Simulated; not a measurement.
**Is this CoNi₃Ge₄ structure a true minimum?**

The structure comes from a generated guess, relaxed at this level; another structure or a mixture of phases may lie lower.

Method: DFT PBE, scalar-relativistic, plane waves, PAW. Settings: cutoff 420 eV, Γ-centred mesh 12×12×12 on the computed 8-atom cell, Gaussian smearing of 0.10 eV; no spin polarisation.

The cell below (8 atoms, space group R3 (No. 146)) is relaxed within its symmetry.

```yaml
crystal:
  lattice:
    - [3.32771, 1.92126, 2.71601]
    - [-3.32771, 1.92126, 2.71601]
    - [0.00000, -3.84251, 2.71601]
  atoms:
    - { symbol: Co, position: [0.86107, 0.86107, 0.86107] }
    - { symbol: Ni, position: [0.63702, 0.35885, 0.14283] }
    - { symbol: Ni, position: [0.35885, 0.14283, 0.63702] }
    - { symbol: Ni, position: [0.14283, 0.63702, 0.35885] }
    - { symbol: Ge, position: [0.34165, 0.66168, 0.84056] }
    - { symbol: Ge, position: [0.66168, 0.84056, 0.34165] }
    - { symbol: Ge, position: [0.15634, 0.15634, 0.15634] }
    - { symbol: Ge, position: [0.84056, 0.34165, 0.66168] }
```

For the test it was strained at random (σ = 1.5 % a component), the atoms were moved at random (σ = 0.10 Å), and all was relaxed again on a coarse 6×6×6 mesh (in the run’s order of axes) with 0.20 eV smearing, with no symmetry imposed.

Trial moments died out on the coarse mesh, so the last step has no spin; another magnetic start might hold.

Q: Does it come back?

A: It returns, within 1 meV/atom of the unmoved cell on that mesh and with the same symmetry when read at 0.1 Å. No instability shows in this cell; modes of other wave vectors, which need another repeat, aren't tested.

Wall time of the runs with 8 atoms in the input, where recorded: PBE single point (2 runs), 4.1 to 8.2 s each; PBE cell relaxation (2 runs), 75 s to 1.9 min each. They ran on 4 threads of Intel Xeon 6975P-C (Granite Rapids). Launch command: `dft run input.yaml --threads 4 --pin off --max-ram 8192MiB --backend cpu --events-out ev --progress --plain --runs-dir out`. The times give a sense of scale, and aren't a controlled comparison. The hosts were shared with other jobs. The program was a development build.
